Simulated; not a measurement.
All numbers below come from DFT PBE, scalar-relativistic, plane waves, PAW. All cells share a 420 eV cutoff and Γ-centred k meshes spaced about 0.3 Å⁻¹ or finer (0.25 for metals, 2π included). No spin polarisation.

Relaxed forms of Ga2SnO4:

Cell 1.

```
CELL_PARAMETERS angstrom
-2.21573 2.21573 5.66911
2.21573 -2.21573 5.66911
2.21573 2.21573 -5.66911
ATOMIC_POSITIONS crystal
Ga 0.25000 0.75000 0.50000
Ga 0.75000 0.25000 0.50000
Sn 0.50000 0.50000 0.00000
O 0.58745 0.09856 0.00000
O 0.41255 0.41255 0.51111
O 0.90144 0.90144 0.48889
O 0.09856 0.58745 0.00000
```

Cell 2.

```
CELL_PARAMETERS angstrom
5.28827 0.00000 0.00000
-2.64413 4.57978 0.00000
0.00000 0.00000 8.91078
ATOMIC_POSITIONS crystal
Ga 0.66667 0.33333 0.95409
Ga 0.66667 0.33333 0.54591
Ga 0.33333 0.66667 0.45409
Ga 0.33333 0.66667 0.04591
Sn 0.00000 0.00000 0.25000
Sn 0.00000 0.00000 0.75000
O 0.66667 0.33333 0.75000
O 0.68513 0.68513 0.00000
O 0.33333 0.66667 0.25000
O 0.68513 0.00000 0.50000
O 0.31487 0.31487 0.50000
O 0.31487 0.00000 0.00000
O 0.00000 0.68513 0.50000
O 0.00000 0.31487 0.00000
```

Cell 3.

```
CELL_PARAMETERS angstrom
5.23846 0.00000 0.00000
2.16617 4.78439 0.00000
2.33402 1.36353 4.54335
ATOMIC_POSITIONS crystal
Ga 0.60195 0.61842 0.89587
Ga 0.33231 0.37422 0.65190
Sn 0.93349 0.83805 0.15272
O 0.66169 0.42465 0.64722
O 0.31640 0.51065 0.26881
O 0.97269 0.59844 0.87899
O 0.32297 0.98784 0.82241
```

Cell 4.

```
CELL_PARAMETERS angstrom
1.75988 1.01607 8.86792
-1.75988 1.01607 8.86792
0.00000 -2.03214 8.86792
ATOMIC_POSITIONS crystal
Ga 0.78798 0.78798 0.78798
Ga 0.21202 0.21202 0.21202
Sn 0.00000 0.00000 0.00000
O 0.13575 0.13575 0.13575
O 0.72000 0.72000 0.72000
O 0.86425 0.86425 0.86425
O 0.28000 0.28000 0.28000
```

Their energies and Kohn–Sham gaps, in order of energy:

```tsv
row	ΔE (meV/atom)	gap on mesh (eV)
a	0	2.74
b	132	1.48
c	162	2.48
d	194	none
```

Question: Which row belongs to which cell?

Answer: Row a is cell 3, row b is cell 1, row c is cell 2, row d is cell 4. Counting O atoms around Ga and Sn (those within 1.25 times the shortest such distance or 1.15 times the sum of covalent radii; a plus sign parts nearer from farther groups; the shortest distance is added where it is long for a bond): cell 1 (I-42m, 15.9 Å³/atom) has Ga 4, Sn 4; cell 2 (P6_322, 15.4 Å³/atom) has Ga 4, Sn 6+3 from 2.8 Å; cell 3 (P1, 16.3 Å³/atom) has Ga 4, Sn 3; cell 4 (R-3m, 13.6 Å³/atom) has Ga 1+4, Sn 6 from 2.5 Å.

Gaps are read on each cell's k mesh and can be smaller between its points; Kohn–Sham gaps at this level usually fall short of measured ones, and a small gap can close altogether. The zero gap of R-3m may come from the functional, which often closes small gaps. With atoms moved at random, cell 3 came back. Cell 1, cell 2 and cell 4 had no clear such test and can be saddle points.

Wall time of the runs, where recorded: PBE cell relaxation (4 runs, 7 to 14 atoms), 45 s to 3 min each on one thread; PBE phonon run, 31 min on 3 threads. They ran on Intel Xeon 6975P-C (Granite Rapids). Launch command of the longest: `dft run input.yaml --threads 3 --pin off --max-ram 7680MiB --backend cpu --events-out ev --progress --plain --runs-dir out`. The times give a sense of scale, and aren't a controlled comparison. The hosts were shared, and the program was a development build.
